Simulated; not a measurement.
## Structure search for RuC5

Method: DFT PBE, scalar-relativistic, plane waves, PAW. Settings: cutoff 420 eV, Γ-centred meshes spaced at most about 0.3 Å⁻¹, and about 0.25 Å⁻¹ or finer for metals (2π included), Gaussian smearing. Spin is collinear in cells that carry moments; the others ran without spin or lost their moments.

The zero of energy is the elements' standard structures at the same level; no fitted shifts are applied.

All energies are static (0 K, no zero-point motion). Larger cells and other orderings weren't all tried, so the list isn't exhaustive. The k mesh leaves some 4 meV/atom of noise in the energy of each metallic cell. Weakly bound directions are ill-defined at this level, which has no dispersion term (P-6m2, P6/mmm at 11.7 Å³/atom), and this can change margins and order among such cells. The reference form of C is held partly by dispersion forces, which this level lacks. The magnetic state reached may not be the lowest.

Invented guesses were relaxed alike, and ends that match in structure, energy and magnetic state were merged. ΔE counts from the first row. Coordination counts C atoms around Ru (those within 1.25 times the shortest such distance or 1.15 times the sum of covalent radii; a plus sign parts nearer from farther groups). The ends were matched against large subsets of the Crystallography Open Database and the Materials Project, so a missing match doesn't prove that a structure is unreported.

| # | reached from | type and space group | atoms | Å³/atom | coordination | ΔE (meV/atom) | gap on mesh (eV) | moments | in databases |
| --- | --- | --- | --- | --- | --- | --- | --- | --- | --- |
| 1 | random cell | P4/mmm (No. 123) | 6 | 12.4 | Ru 6 | 0 | 0.00 | none | no match |
| 2 | random cell | P6/mmm (No. 191) | 6 | 9.4 | Ru 6+6 | 7 | 0.00 | parallel, 0.3 μB | no match |
| 3 | MgHg5 type (P-6m2) | P-6m2 (No. 187) | 6 | 13.8 | Ru 6 | 943 | 0.00 | none | no match |
| 4 | random cell | P6/mmm (No. 191) | 6 | 12.8 | Ru 8 | 987 | 0.00 | none | no match |
| 5 | HoNi5 type (P6/mmm) | P6/mmm (No. 191) | 6 | 11.7 | Ru 6 | 1266 | 0.00 | none | no match |
| 6 | MgAg5 type (P-62m) | P-62m (No. 189) | 6 | 9.2 | Ru 6+6 | 1273 | 0.00 | none | no match |

The lowest: Space group P4/mmm (No. 123), tetragonal, a = 4.385 Å, c = 3.873 Å. Ru has 2 C at 1.94 Å and 4 C at 2.07 Å; C on a site of symmetry m2m is surrounded by 2 C at 1.46 Å, 1 Ru at 2.07 Å and 1 C at 2.07 Å; C on a site of symmetry 4/mmm is surrounded by 2 Ru at 1.94 Å. Its energy over the elements is +1.50 eV/atom. It can't be a ground state, since the elements alone are lower. An observed structure of this formula, if there is one, may be missing.

```
Ru C
1.0
     4.38539    0.00000    0.00000
     0.00000    4.38539    0.00000
     0.00000    0.00000    3.87339
Ru C
1 5
Direct
  0.00000 0.00000 0.50000
  0.66681 0.66681 0.50000
  0.33319 0.33319 0.50000
  0.33319 0.66681 0.50000
  0.66681 0.33319 0.50000
  0.00000 0.00000 0.00000
```

The second: Space group P6/mmm (No. 191), hexagonal, a = 4.799 Å, c = 2.817 Å. Ru is surrounded by 6 C at 2.40 Å, 6 C at 2.77 Å and 2 Ru at 2.82 Å; around C on a site of symmetry mmm lie 2 C at 1.39 Å, 4 C at 2.40 Å and 2 Ru at 2.40 Å; C on a site of symmetry -6m2 has 3 C at 1.39 Å, 5 C at 2.77–2.82 Å and 3 Ru at 2.77 Å. Counting C atoms around Ru, the first has Ru 6 and the second has Ru 6+6. The first holds C–C units of three or more atoms (shortest 1.46 Å); the second holds C–C nets (shortest 1.39 Å). Cells relaxed within their symmetry can be saddle points.

Space group P6/mmm (No. 191). a = 4.799 Å, b = 4.799 Å, c = 2.817 Å, α = 90.00°, β = 90.00°, γ = 120.00°
```json
{"atom": "Ru", "site": "1a", "symmetry": "6/mmm", "x": "0.0000", "y": "0.0000", "z": "0.0000"}
{"atom": "C", "site": "3f", "symmetry": "mmm", "x": "0.5000", "y": "0.0000", "z": "0.0000"}
{"atom": "C", "site": "2c", "symmetry": "-6m2", "x": "0.3333", "y": "0.6667", "z": "0.0000"}
```

Some structure types and database cells were kept out of the candidates from the start, so a known form may be missing.
